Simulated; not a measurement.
# YbN (rocksalt): one cell under locks on the spin, part 2 of 3

Task: run YbN (rocksalt) at one cell with the spin set up in several ways. Cell and atoms stay fixed. The cell was built by placing the elements on the sites of a structure type; the runs don't test whether it is the stable form.

DFT PBE+U (U_eff = 5 eV on Yb f), plane waves, PAW, no spin–orbit coupling unless a run says so.

### Step 3. Ferromagnetic start, free, natural orbitals of the symmetric run filled by rank

Input file input.yaml:

```yaml
crystal:
  lattice:
    - [0.0, 2.39259873, 2.39259873]
    - [4.78519746, 2.39259873, 2.39259873]
    - [4.78519746, 4.78519746, 0.0]
  atoms:
    - { symbol: Yb, position: [0.5, 0.5, 0.0], spin: 1.0 }
    - { symbol: "N", position: [0.0, 0.0, 0.0] }
    - { symbol: Yb, position: [0.5, 0.5, 0.5], spin: 1.0 }
    - { symbol: "N", position: [0.0, 0.0, 0.5] }
basis:
  ecutwfc: 420
  ecutrho_ratio: 4
kpoints:
  mp_grid: { grid: [7, 7, 7] }
hamiltonian:
  xc: pbe
  hubbard:
    sites:
      - { site: 0, l: f, u_eff: 5.0, starting_ns: [{ spin: up, occupation_matrix: s0up }, { spin: down, occupation_matrix: s0down }] }
      - { site: 2, l: f, u_eff: 5.0, starting_ns: [{ spin: up, occupation_matrix: s2up }, { spin: down, occupation_matrix: s2down }] }
    occupation_matrices:
      s0up:
        matrix:
          - [0.97, 0.0, 0.0, 0.0, 0.0, 0.0, 0.0]
          - [0.0, 0.97, 0.0, 0.0, 0.0, 0.0, 0.0]
          - [0.0, 0.0, 0.97, 0.0, 0.0, 0.0, 0.0]
          - [0.0, 0.0, 0.0, 0.97, 0.0, 0.0, 0.0]
          - [0.0, 0.0, 0.0, 0.0, 0.97, 0.0, 0.0]
          - [0.0, 0.0, 0.0, 0.0, 0.0, 0.97, 0.0]
          - [0.0, 0.0, 0.0, 0.0, 0.0, 0.0, 0.97]
      s0down:
        matrix:
          - [0.02003, 0.0, 0.0, 0.0057, 0.0, 0.0, 0.0]
          - [0.0, 0.97, 0.0, 0.0, 0.0, 0.0, 0.0]
          - [0.0, 0.0, 0.97, 0.0, 0.0, 0.0, 0.0]
          - [0.0057, 0.0, 0.0, 0.96997, 0.0, 0.0, 0.0]
          - [0.0, 0.0, 0.0, 0.0, 0.97, 0.0, 0.0]
          - [0.0, 0.0, 0.0, 0.0, 0.0, 0.97, 0.0]
          - [0.0, 0.0, 0.0, 0.0, 0.0, 0.0, 0.97]
      s2up:
        matrix:
          - [0.97, 0.0, 0.0, 0.0, 0.0, 0.0, 0.0]
          - [0.0, 0.97, 0.0, 0.0, 0.0, 0.0, 0.0]
          - [0.0, 0.0, 0.97, 0.0, 0.0, 0.0, 0.0]
          - [0.0, 0.0, 0.0, 0.97, 0.0, 0.0, 0.0]
          - [0.0, 0.0, 0.0, 0.0, 0.97, 0.0, 0.0]
          - [0.0, 0.0, 0.0, 0.0, 0.0, 0.97, 0.0]
          - [0.0, 0.0, 0.0, 0.0, 0.0, 0.0, 0.97]
      s2down:
        matrix:
          - [0.02003, 0.0, 0.0, 0.0057, 0.0, 0.0, 0.0]
          - [0.0, 0.97, 0.0, 0.0, 0.0, 0.0, 0.0]
          - [0.0, 0.0, 0.97, 0.0, 0.0, 0.0, 0.0]
          - [0.0057, 0.0, 0.0, 0.96997, 0.0, 0.0, 0.0]
          - [0.0, 0.0, 0.0, 0.0, 0.97, 0.0, 0.0]
          - [0.0, 0.0, 0.0, 0.0, 0.0, 0.97, 0.0]
          - [0.0, 0.0, 0.0, 0.0, 0.0, 0.0, 0.97]
    ns_hold: { iters: 10 }
scf:
  occupations: { method: gaussian, width: 0.05 }
  lower_state_search: "off"
  max_iter: 150
output:
  forces: true
  stress: true
  eigenvalues: true
  populations: true
  hubbard: { sites: [{ site: 0, l: f }, { site: 2, l: f }] }
  write_density: true
  write_potential: true
  elf: true
  volumetric_format: npy
magnetization:
  spin_polarized: true
```

The typed matrices put 0.97 on the chosen orbitals and 0.02 on the others, and are held for 10 cycles.

Launch:

```
$ dft run input.yaml --threads 4 --pin off --max-ram 6144MiB --backend cpu --events-out ev --progress --plain --runs-dir out
```

The log of the run:

```text
Warning: crystal.symmetry: narrowed to the stabiliser of the occupation matrices — unitary ops 32 → 16; lowered by the specified shells (site 0, l: f), (site 2, l: f); largest admitted image defect 4.4e-16, smallest excluded 9.5e-1 — at a splitting's scale: the group the occupation matrices' own texture admits
Warning: RAYON_NUM_THREADS=4 ignored (pool sized by the plan → 4); use --threads N
basis.fft_grid_basis auto: the FFT boxes are laid along the combinations [[1, 0, 0], [-1, 1, 0], [0, -1, 1]] of the cell's own vectors, 3.384, 4.785 and 3.384 Å long. The dense box has 24×32×24 points. Along the cell's own vectors, as sized, it would have 24×40×48, 2.50 times as many. basis.fft_grid_basis: typed keeps the cell's own vectors: state it where this run's energies or levels are differenced outside the engine with another run's, or held beside a run that keeps those vectors. Those combinations have planes normal to reciprocal vector 3, as the cell's own vectors have. Each planar average written beside output.write_density, output.write_potential has a row for each plane of the box: 24. The volumetric files lie along those combinations, not along the cell's own vectors: a cube or XSF file states them, and fields.json those of NumPy files.
Yb: projections on atomic orbitals take those of the free atom [Kr 4d10] 4f14 5s2 5p6 5d0 6s2, of charge +0.00 (hamiltonian.pseudopotentials.projection_atoms); the dataset's partial waves leave at most 1.5e-4 of an orbital's norm unspanned inside its sphere
N: projections on atomic orbitals take those of the free atom [He] 2s2 2p3, of charge +0.00 (hamiltonian.pseudopotentials.projection_atoms); the dataset's partial waves leave at most 9.3e-9 of an orbital's norm unspanned inside its sphere
Engine: dft, aarch64-unknown-linux-gnu
Pseudopotentials: kind: paw
Pseudopotential: Yb, paw, valence charge 24, recommended cutoff 420 eV (normal), Yb.paw
Pseudopotential: N, paw, valence charge 5, recommended cutoff 420 eV (normal), N.paw
Functional definition: PBE
  parameter kappa = 0.804
  parameter beta = 0.06672455060314922
  exchange = pbe_x(kappa = kappa, mu = beta*pi^2/3)
  correlation = pbe_c(beta = beta)
Crystal: 4 atoms, lattice volume = 54.786 Å³
Basis set: ecut = 420 eV, 1055 PW (Γ), FFT grids on a1, −a1+a2, −a2+a3, exchange–correlation on 48×64×48 points (8 copies of the dense FFT grid, shifted against one another)
Bands: 36, of which v1, the nominal top of the filled ones, is band 29 counted from 1 (28 counted from 0)
Symmetry: 16 space group operations
k-points: 64 of 343
Non-local potential: Yb, projectors of the file, l = 0: 3, l = 1: 2, l = 2: 2, l = 3: 3
Non-local potential: N, projectors of the file, l = 0: 2, l = 1: 2, l = 2: 1
PAW form: soft (Blöchl's): semilocal exchange-correlation on the pseudo side does not see the compensation charge
PAW one-centre angular grid: Yb, 590 points (default); XC on 64 Gauss nodes
PAW one-centre angular grid: N, 110 points (default); XC on 64 Gauss nodes
Initial density: superposition of atomic densities (chi_scale 0.1, normalization cell)
Starting moments: Σ|m| = 2 μB on 2 of 4 sites
Initial wavefunctions: pseudopotential atomic-orbital guess
Functional: x = pbe(κ = 0.804, μ = 0.2195149727645171), c = pbe(β = 0.06672455060314922)
SCF iter   1: F=—  HF=-28370.094742 eV  |F-HF|=—  |Δ(HF+E_count)|=         —  Δρ=1.45e-1 (↑9.75e-2 ↓1.45e-1)  dr2=3.51e1  dr2_m=7.17e-1  M=2.007 μB ∫|m|=2.071 μB  β_m=1.00  ethr=3.10e-3  ⟨swp⟩=5.4  Hψ=18721  notcnv=0
preconditioner: auto → Kerker (q_TF=auto, 2.754 Å⁻¹)  [metal: Δε(μ)=0.064 eV  Ē_g=12.482 eV  σ=0.050 eV  W_gap=0.50  n_scr=20 (ndim 8)  ℏωp=36.9 eV  f_vac=0.000  D(μ)=0.16/eV (n_scr^D=0)]
spin=Collinear: Kerker preconditioning applied to the charge; magnetization (m = ρ↑ − ρ↓) channel mixes plain (no charge-response kernel on spin).
SCF iter   2: F=—  HF=-28363.152545 eV  |F-HF|=—  |Δ(HF+E_count)|=    6.94e0  Δρ=5.42e-2 (↑5.23e-2 ↓5.42e-2)  dr2=8.64e0  dr2_m=3.71e-3  M=2.000 μB ∫|m|=2.055 μB  β_m=1.00  ethr=3.10e-3  ⟨swp⟩=4.6  Hψ=14180  notcnv=0  defer=284
preconditioner: auto → Resta (q_TF=auto, 2.754 Å⁻¹)  ε∞=8.4  [insulator: Δε(μ)=1.283 eV  Ē_g=13.535 eV  σ=0.050 eV  W_gap=1.00  n_scr=20 (ndim 8)  ℏωp=36.9 eV  f_vac=0.000  D(μ)=0.00/eV (n_scr^D=0)  ε∞_Penn≈8.4]
spin=Collinear: Resta preconditioning applied to the charge; magnetization (m = ρ↑ − ρ↓) channel mixes plain (no charge-response kernel on spin).
SCF iter   3: F=—  HF=-28360.976044 eV  |F-HF|=—  |Δ(HF+E_count)|=    2.18e0  Δρ=2.75e-2 (↑2.75e-2 ↓2.66e-2)  dr2=1.36e0  dr2_m=5.31e-4  M=2.005 μB ∫|m|=2.038 μB  β_m=0.30  ethr=3.10e-3  ⟨swp⟩=3.2  Hψ=9451  notcnv=0  defer=316
SCF iter   4: F=—  HF=-28360.770461 eV  |F-HF|=—  |Δ(HF+E_count)|=   2.06e-1  Δρ=1.99e-2 (↑1.99e-2 ↓1.90e-2)  dr2=5.37e-1  dr2_m=1.96e-3  M=2.007 μB ∫|m|=2.031 μB  β_m=0.30  ethr=2.34e-3  ⟨swp⟩=2.2  Hψ=6325  notcnv=0  defer=310
SCF iter   5: F=—  HF=-28360.720925 eV  |F-HF|=—  |Δ(HF+E_count)|=   4.95e-2  Δρ=2.51e-2 (↑5.35e-3 ↓2.51e-2)  dr2=2.82e-1  dr2_m=5.74e-2  M=1.875 μB ∫|m|=1.886 μB  β_m=0.30  ethr=9.26e-4  ⟨swp⟩=3.1  Hψ=9577  notcnv=0  defer=310
SCF iter   6: F=—  HF=-28360.731981 eV  |F-HF|=—  |Δ(HF+E_count)|=   1.11e-2  Δρ=4.71e-3 (↑4.71e-3 ↓4.58e-3)  dr2=3.77e-2  dr2_m=5.33e-4  M=1.978 μB ∫|m|=1.996 μB  β_m=1.00  ethr=4.86e-4  ⟨swp⟩=3.5  Hψ=9754  notcnv=0  defer=229
SCF iter   7: F=—  HF=-28360.927295 eV  |F-HF|=—  |Δ(HF+E_count)|=   1.95e-1  Δρ=5.31e-2 (↑1.37e-2 ↓5.31e-2)  dr2=2.06e0  dr2_m=2.56e-1  M=1.556 μB ∫|m|=1.564 μB  β_m=0.30  ethr=6.50e-5  ⟨swp⟩=4.0  Hψ=12384  notcnv=0  defer=234
SCF iter   8: F=—  HF=-28360.776668 eV  |F-HF|=—  |Δ(HF+E_count)|=   1.51e-1  Δρ=1.44e-2 (↑5.01e-3 ↓1.44e-2)  dr2=1.19e-1  dr2_m=3.46e-2  M=2.002 μB ∫|m|=2.016 μB  β_m=1.00  ethr=6.50e-5  ⟨swp⟩=3.8  Hψ=13554  notcnv=0  defer=244
SCF iter   9: F=—  HF=-28360.748633 eV  |F-HF|=—  |Δ(HF+E_count)|=   2.80e-2  Δρ=3.19e-3 (↑1.97e-3 ↓3.19e-3)  dr2=1.46e-3  dr2_m=3.12e-3  M=1.964 μB ∫|m|=1.978 μB  β_m=0.30  ethr=6.50e-5  ⟨swp⟩=3.1  Hψ=9949  notcnv=0  defer=226
SCF iter  10: F=—  HF=-28360.758772 eV  |F-HF|=—  |Δ(HF+E_count)|=   1.01e-2  Δρ=2.48e-3 (↑1.16e-3 ↓2.48e-3)  dr2=1.29e-3  dr2_m=1.52e-3  M=1.967 μB ∫|m|=1.980 μB  β_m=0.30  ethr=2.51e-6  ⟨swp⟩=2.6  Hψ=8058  notcnv=0  defer=226
[... 1 line left out ...]
spin-set hold released at iteration 10 (site moments contracting): the magnetisation degrees of freedom join the quasi-Newton model from the next iteration; the mixer history was flushed
[... 5 lines left out ...]
SCF iter  15: F=—  HF=-28360.838983 eV  |F-HF|=—  |Δ(HF+E_count)|=   4.79e-3  Δρ=3.34e-3 (↑4.22e-4 ↓3.34e-3)  dr2=5.26e-3  dr2_m=1.62e-3  M=1.932 μB ∫|m|=1.942 μB  β_m=0.73  ethr=5.85e-7  ⟨swp⟩=3.0  Hψ=11775  notcnv=0  defer=223
SCF iter  16: F=—  HF=-28360.838831 eV  |F-HF|=—  |Δ(HF+E_count)|=   1.51e-4  Δρ=3.70e-4 (↑3.14e-4 ↓3.70e-4)  dr2=2.75e-5  dr2_m=4.44e-5  M=1.937 μB ∫|m|=1.948 μB  β_m=0.67  ethr=5.85e-7  ⟨swp⟩=3.1  Hψ=11377  notcnv=0  defer=223
SCF iter  17: F=—  HF=-28360.838914 eV  |F-HF|=—  |Δ(HF+E_count)|=   8.27e-5  Δρ=1.83e-4 (↑1.24e-4 ↓1.83e-4)  dr2=9.57e-6  dr2_m=7.89e-6  M=1.938 μB ∫|m|=1.949 μB  β_m=0.84  ethr=4.75e-8  ⟨swp⟩=2.2  Hψ=8242  notcnv=0  defer=223
SCF iter  18: F=—  HF=-28360.838940 eV  |F-HF|=—  |Δ(HF+E_count)|=   2.63e-5  Δρ=7.03e-5 (↑4.74e-5 ↓7.03e-5)  dr2=3.49e-6  dr2_m=2.87e-7  M=1.940 μB ∫|m|=1.951 μB  β_m=0.90  ethr=1.65e-8  ⟨swp⟩=2.2  Hψ=8611  notcnv=0  defer=223
SCF iter  19: F=—  HF=-28360.838942 eV  |F-HF|=—  |Δ(HF+E_count)|=   1.57e-6  Δρ=3.86e-5 (↑2.44e-5 ↓3.86e-5)  dr2=1.01e-6  dr2_m=1.82e-7  M=1.939 μB ∫|m|=1.950 μB  β_m=0.95  ethr=6.02e-9  ⟨swp⟩=2.1  Hψ=8334  notcnv=0  defer=223
SCF iter  20: F=—  HF=-28360.838944 eV  |F-HF|=—  |Δ(HF+E_count)|=   2.22e-6  Δρ=1.97e-5 (↑5.74e-6 ↓1.97e-5)  dr2=1.36e-7  dr2_m=5.34e-8  M=1.939 μB ∫|m|=1.950 μB  β_m=0.97  ethr=1.75e-9  ⟨swp⟩=3.0  Hψ=9887  notcnv=0  defer=223
SCF iter  21: F=—  HF=-28360.838946 eV  |F-HF|=—  |Δ(HF+E_count)|=   1.48e-6  Δρ=3.59e-5 (↑5.68e-6 ↓3.59e-5)  dr2=7.59e-7  dr2_m=1.35e-7  M=1.939 μB ∫|m|=1.950 μB  β_m=0.99  ethr=1.72e-10  ⟨swp⟩=18.1  Hψ=48385  notcnv=0
iter 22 did not close the SCF: its close was put off for a magnetic moment that had not settled (scf_convergence_deferred on its scf_iter line)
SCF iter  22: F=-28360.838946 eV  HF=-28360.838946 eV  |F-HF|=5.53e-8  |Δ(HF+E_count)|=   1.60e-7  Δρ=1.14e-5 (↑2.91e-6 ↓1.14e-5)  dr2=8.70e-8  dr2_m=1.34e-8  M=1.939 μB ∫|m|=1.950 μB  β_m=0.99  ethr=1.72e-10  ⟨swp⟩=7.7  Hψ=36552  notcnv=0
SCF iter  23: F=-28360.838946 eV  HF=-28360.838946 eV  |F-HF|=2.20e-9  |Δ(HF+E_count)|=   1.50e-9  Δρ=1.67e-6 (↑4.63e-7 ↓1.67e-6)  dr2=2.32e-9  dr2_m=2.43e-10  M=1.939 μB ∫|m|=1.950 μB  ethr=1.50e-10  ⟨swp⟩=7.5  Hψ=34347  notcnv=0
SCF 1 converged in 23 iterations: F = -28360.838946 eV  dr2 = 2.32e-9
SCF converged after 23 iterations
Magnetization: 1.9393 μB (29.9696 up, 28.0304 down)
Absolute magnetization: 1.9484 μB (∫|ρ↑−ρ↓|, with the PAW one-centre terms)
Spin contamination: 0.0033 ħ² per cell (⟨S²⟩ above its minimum at these occupations)
Per-site moments (μB) at R_I (Å): [(0.9143411213948002, 0.9869469761249999), (0.03755653755392386, 0.9869469761249999), (0.9143411213948002, 0.9869469761249999), (0.03755653755392386, 0.9869469761249999)]
Free energy (F): -28360.838946 eV
Harris-Foulkes:  -28360.838946 eV  (|F-HF|=2.20e-9)
Internal energy: -28360.833956 eV  (E = F + TS)
E sigma→0 (E₀):  -28360.836451 eV
Entropy (-TS):   -0.004990 eV (-1.248 meV/atom)
Fermi energy:    15.982499 eV
--- Per-component energies (eV) ---
  E_band       = 234.418508
  E_kinetic    = 1010.440164
  E_local      = -10518.354979  (includes V_loc(G=0)·N_el)
  E_nonlocal   = 1088.428821
  E_hartree    = 4509.880598
  E_xc         = -468.126325
  E_vxc        = -587.502424  (∫ρ·V_xc dr)
  E_hubbard    = 0.631284  (on-site DFT+U / exact-exchange correction)
  E_vhub       = -64.094327  (the Hubbard potential's part of the band-sum identity)
  E_paw        = -14904.844505  (= ΣΔE_a)
  E_vpaw       = 285.743492  (= ΣTr[D̂ρ^β])
  E_aug_tail   = 0.000196  (compensation charges beyond the density's cutoff)
  E_ewald      = -9078.889208
  E_smearing   = -0.004990  (= −TS)
  E_closure    = 0.000000  (closes the sum)
  Σ components = -28360.838946   (vs F -28360.838946, Δ=0.00e0)
--- Specified on-site occupations, and those of the state reported ---
  electrons in the specified blocks: 25.2600 specified, 26.1428 found
  site 0 (l=f) ↓: largest change of an orbital's occupation 0.0850; electrons 5.8400 specified, 6.0895 found; spectral distance 0.1080
  site 2 (l=f) ↓: largest change of an orbital's occupation 0.0850; electrons 5.8400 specified, 6.0895 found; spectral distance 0.1080
  site 2 (l=f) ↑: largest change of an orbital's occupation 0.0279; electrons 6.7900 specified, 6.9819 found; spectral distance 0.0726
  site 0 (l=f) ↑: largest change of an orbital's occupation 0.0279; electrons 6.7900 specified, 6.9819 found; spectral distance 0.0726
--- Forces (eV/Å), atoms counted from 1 ---
  atom   1  Yb     0.00000000     0.00000000     0.00000000
  atom   2  N      0.00000000    -0.00000000    -0.00000000
  atom   3  Yb    -0.00000000    -0.00000000     0.00000000
  atom   4  N      0.00000000    -0.00000000    -0.00000000
  max |Σ_I F_I| component: 2.37e-29 eV/Å
--- Stress (GPa, compression-positive) ---
        3.993447       0.000000       0.000000
        0.000000       4.178954      -0.000000
        0.000000      -0.000000      -2.660816
  P = ⅓ Tr σ = 1.8372 GPa (18.372 kbar)
--- Band table (eV; the first three rows and the last of 128) ---
  k-point 0 ↑: bands = ["-36.2015", "-36.1311", "-8.6180", "-8.3499", "-8.1804", "-7.7181", "-7.4308", "-7.4308", "2.4360", "3.2284", "9.0828", "9.1955", "10.2957", "10.3654", "10.3668", "10.3926", "10.9630", "11.0094", "11.1091", "11.1571", "11.7603", "11.7604", "11.8769", "11.9057", "14.1686", "15.5438", "15.7025", "16.0991", "16.3123", "16.3459", "16.3482", "19.5602", "19.5621", "19.7775", "19.7912", "21.6042"]
[... 3 lines left out ...]
Occupation matrices written to <dir>
--- Löwdin populations: 4 sites ---
  site symbol       q [e]    m [muB]
     0     Yb     23.4251     0.9042
     1      N      5.5231     0.0595
     2     Yb     23.4251     0.9042
     3      N      5.5231     0.0595
  spilling = 0.001785 (of n_electrons = 58.000000)
--- Occupation matrices: 2 shells (run DFT+U table (all-electron-ortho-atomic); ε = 1.50e-3) ---
  Yb0 f_4F: site group Oh (m-3m); on the run's cell D4h (4/mmm)
  Yb0 f_4F up     Tr n = 6.9819  λ = 0.997 0.997 0.997 0.998 0.998 0.998 0.998  [7× z3 0.14 (T1u 0.43) T1u(0.43)/Eu(0.57)]
  Yb0 f_4F dn     Tr n = 6.0895  λ = 0.104 0.997 0.997 0.998 0.998 0.998 0.998  [z3 1.00 (T1u 1.00) T1u(1.00)/Eu(1.00) | 6× xz2 0.17 (T2u 0.50) T2u(0.50)/Eu(0.50)]
  specified occupation → Yb0 f_4F up: matrix, ‖Δ‖_F = 0.0726, Tr Δ = -0.1919, displaced = 0.0960, d_λ = 0.0726; orbital distance = 0.0000
  specified occupation → Yb0 f_4F dn: matrix, ‖Δ‖_F = 0.1083, Tr Δ = -0.2495, displaced = 0.1247, d_λ = 0.1080; orbital distance = 0.0093
  Yb2 f_4F: site group Oh (m-3m); on the run's cell D4h (4/mmm)
  Yb2 f_4F up     Tr n = 6.9819  λ = 0.997 0.997 0.997 0.998 0.998 0.998 0.998  [7× z3 0.14 (T1u 0.43) T1u(0.43)/Eu(0.57)]
  Yb2 f_4F dn     Tr n = 6.0895  λ = 0.104 0.997 0.997 0.998 0.998 0.998 0.998  [z3 1.00 (T1u 1.00) T1u(1.00)/Eu(1.00) | 6× xz2 0.17 (T2u 0.50) T2u(0.50)/Eu(0.50)]
  specified occupation → Yb2 f_4F up: matrix, ‖Δ‖_F = 0.0726, Tr Δ = -0.1919, displaced = 0.0960, d_λ = 0.0726; orbital distance = 0.0000
  specified occupation → Yb2 f_4F dn: matrix, ‖Δ‖_F = 0.1083, Tr Δ = -0.2495, displaced = 0.1247, d_λ = 0.1080; orbital distance = 0.0093
  Tr n, λ and their labels are of the run-group-symmetrised matrices; stabiliser: 16 of 64 elements of G0×{1,Θ} (closed), max defect 1.2e-15 at τ = 3.2e-4
```

Run time: 14 s. Hardware: 4 threads of Arm Neoverse V1, shared host; peak memory 0.59 GiB.

End state: no gap, pressure 1.8 GPa, moments in spheres Yb 0.91 μB, largest force component 0.00 eV/Å, 16 symmetry operations imposed.

How the shells are filled (orbitals counted by the eigenvalues of the occupation matrices):

| shell | channel | electrons | over 0.8 | 0.2 to 0.8 | under 0.2 |
| --- | --- | --- | --- | --- | --- |
| Yb 4f (atom 1) | up | 6.98 | 7 | 0 | 0 |
| Yb 4f (atom 1) | down | 6.09 | 6 | 0 | 1 |

The maps below are laid out on this run's own conventional cell (a, b, c = 4.785, 4.785, 4.785 Å).

Density in a lattice plane of the grid's cell (edges 4.79 and 4.79 Å, at 0.000 of the third edge), which holds Yb and N.

Values in e/Å³, 12 rows by 12 columns:
```
 2.85  1.81  0.58  0.29  1.10  8.00 17.11  8.00  1.10  0.29  0.58  1.81
 0.81  0.58  0.28  0.16  0.31  1.10  1.77  1.10  0.31  0.16  0.28  0.58
 0.38  0.29  0.16  0.12  0.16  0.29  0.38  0.29  0.16  0.12  0.16  0.29
 1.75  1.10  0.31  0.16  0.28  0.58  0.81  0.58  0.28  0.16  0.31  1.10
17.02  7.97  1.10  0.29  0.58  1.81  2.87  1.81  0.58  0.29  1.10  7.97
39.83 17.67  2.02  0.39  0.81  2.91  3.54  2.91  0.81  0.39  2.02 17.67
17.02  7.97  1.10  0.29  0.58  1.81  2.87  1.81  0.58  0.29  1.10  7.97
 1.75  1.10  0.31  0.16  0.28  0.58  0.81  0.58  0.28  0.16  0.31  1.10
 0.38  0.29  0.16  0.12  0.16  0.29  0.38  0.29  0.16  0.12  0.16  0.29
 0.81  0.58  0.28  0.16  0.31  1.10  1.77  1.10  0.31  0.16  0.28  0.58
 2.85  1.81  0.58  0.29  1.10  8.00 17.11  8.00  1.10  0.29  0.58  1.81
 3.49  2.91  0.81  0.39  2.02 17.75 40.03 17.75  2.02  0.39  0.81  2.91
```
Columns run along the first of these edges and rows up along the second, over one cell in 12 and 12 even steps from the bottom left corner. Atoms in the plane (fractional): Yb at (0.50, 0.00), N at (0.00, 0.00), Yb at (0.00, 0.50), N at (0.50, 0.50).

ELF in the same plane.

Ten even steps from '0' (0.00) to '9' (0.82):
```
358995137999899973159985
899984115899999851148999
999873112578887521137899
665542101133433110124556
111111111111111111111111
333110124556665542101133
887521137899999873112578
999851148999899984115899
899973159985358995137999
789973159972027995137998
899973159985358995137999
999851148999899984115899
887521137899999873112578
333110124556665542101133
111111111111111111111111
665542101133433110124556
999873112578887521137899
899984115899999851148999
358995137999899973159985
027995137998789973159972
```
Columns run along the first of these edges and rows up along the second, over one cell in 24 and 20 even steps from the bottom left corner. Atoms in the plane (fractional): Yb at (0.50, 0.00), N at (0.00, 0.00), Yb at (0.00, 0.50), N at (0.50, 0.50).

Both are smooth fields of the valence electrons: close to the nuclei they are not physical.

Spin density (up less down) in a lattice plane of the grid's cell (edges 4.79 and 4.79 Å, at 0.000 of the third edge), which holds Yb and N.

Values in e/Å³, 12 rows by 12 columns:
```
0.06 0.02 0.00 0.00 0.02 0.35 1.67 0.35 0.02 0.00 0.00 0.02
0.01 0.01 0.00 0.00 0.00 0.03 0.30 0.03 0.00 0.00 0.00 0.01
0.01 0.00 0.00 0.00 0.00 0.00 0.01 0.00 0.00 0.00 0.00 0.00
0.31 0.03 0.00 0.00 0.00 0.01 0.01 0.01 0.00 0.00 0.00 0.03
1.68 0.35 0.02 0.00 0.00 0.02 0.06 0.02 0.00 0.00 0.02 0.35
2.56 0.74 0.01 0.00 0.00 0.00 0.03 0.00 0.00 0.00 0.01 0.74
1.68 0.35 0.02 0.00 0.00 0.02 0.06 0.02 0.00 0.00 0.02 0.35
0.31 0.03 0.00 0.00 0.00 0.01 0.01 0.01 0.00 0.00 0.00 0.03
0.01 0.00 0.00 0.00 0.00 0.00 0.01 0.00 0.00 0.00 0.00 0.00
0.01 0.01 0.00 0.00 0.00 0.03 0.30 0.03 0.00 0.00 0.00 0.01
0.06 0.02 0.00 0.00 0.02 0.35 1.67 0.35 0.02 0.00 0.00 0.02
0.03 0.00 0.00 0.00 0.00 0.75 2.56 0.75 0.00 0.00 0.00 0.00
```
Columns run along the first of these edges and rows up along the second, over one cell in 12 and 12 even steps from the bottom left corner. Atoms in the plane (fractional): Yb at (0.50, 0.00), N at (0.00, 0.00), Yb at (0.00, 0.50), N at (0.50, 0.50).

Maxima of ELF outside the ion cores: 0.83 in the shell around N, 0.7 Å from N.

(Continued in part 3 of 3.)
